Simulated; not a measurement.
# AlAs: the cost of one run

Program: an electronic-structure code through its Python package. Level of theory: DFT LDA, plane waves, PAW. These are calculated values, not measurements.

### Step 1. The system

It takes space group P6_3mc (No. 186, hexagonal). Conventional cell: a = 4.002 Å, b = 4.002 Å, c = 6.578 Å, α = 90.00°, β = 90.00°, γ = 120.00°. Al (site symmetry 3m) has 4 As at 2.45 to 2.46 Å as nearest neighbours. Around As (site symmetry 3m) lie 4 Al at 2.45 to 2.46 Å.

The script reads alas.extxyz:

```xyz
4
Lattice="4.00239405 0.0 0.0 -2.00119703 3.46617492 0.0 0.0 0.0 6.577805" Properties=species:S:1:pos:R:3 pbc="T T T"
Al   -0.00000002    2.31078329    0.00449264
Al    2.00119705    1.15539163    3.29339514
As   -0.00000002    2.31078329    2.46876204
As    2.00119705    1.15539163    5.75766454
```

### Step 2. Script

ecut.py reads:

```python
"""Convergence of AlAs with the plane-wave cutoff."""

import warnings

import dft as az


def main() -> None:
    warnings.simplefilter("ignore", az.DeckWarning)

    structure = az.Crystal.from_extxyz("alas.extxyz")

    setup = structure.calculation().occupations("Fixed").kpoints(6, 6, 4).functional("lda").stress()

    rows = []
    for value in [250, 350, 450, 550, 650, 750]:
        r = setup.basis(value).run(threads=1, pin="off").report
        rows.append((value, r["free_energy_ev"] / len(r["lattice"]["sites"]), r["n_iterations"], sum(r["stress_gpa"][i][i] for i in range(3)) / 3, r["n_pw"]))

    print(" cutoff (eV)   F/atom (eV)    iterations       P (GPa)   plane waves")
    for row in rows:
        print(f"{str(row[0]):>12s}  {row[1]:12.5f}  {row[2]:12d}  {row[3]:12.3f}  {row[4]:12d}")

    # the last row is the reference
    for row in rows[:-1]:
        shift = 1000 * (row[1] - rows[-1][1])
        print(f"{row[0]}: {shift:+.2f} meV/atom" + ("  (within 2 meV)" if abs(shift) < 2 else ""))


if __name__ == "__main__":
    main()
```

### Step 3. Running it

The run is started by

```bash
> python ecut.py
```

**Question.** How long does this script take on 1 thread of Arm Neoverse V2, shared host, and how much memory does it need?

About 24 s, with a peak of 0.43 GiB.
